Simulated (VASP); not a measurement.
Here is a VASP 6.6.1 calculation.

Contents of INCAR:

```
ALGO = Fast
EDIFF = 1E-7
ENCUT = 520
GGA = PE
ISIF = 2
ISMEAR = -1
LASPH = T
LCHARG = T
LELF = T
LREAL = F
LVHAR = T
LWAVE = F
NBANDS = 16
NELM = 60
PREC = Accurate
SIGMA = 0.08
```

The input KPOINTS:

```
k-points
0
Gamma
  14 14 14
```

Contents of POSCAR:

```
RuN
1.0
    0.0000000000      2.1526259991      2.1526259991
    2.1526259991      0.0000000000      2.1526259991
    2.1526259991      2.1526259991      0.0000000000
Ru N
1 1
Direct
    0.0000000000      0.0000000000      0.0000000000
    0.5000000000      0.5000000000      0.5000000000
```

Potentials or basis: VASP PAW PBE potentials, release 64 (Ru_pv, N).

Command:

```sh
$ cat potpaw_PBE.64/Ru_pv/POTCAR potpaw_PBE.64/N/POTCAR > POTCAR
$ mpirun -np 1 vasp_std > vasp.out
```

Q: What does it give for the band gap on the k mesh?

A: None (metal or under the smearing width).

Q: Estimate the pressure.

A: 0.1 GPa.

Time and hardware: the PBE single point behind this (2 atoms in its input) took 13 s of wall time on one MPI rank of Intel Xeon 6975P-C (Granite Rapids). The host was shared with other jobs.
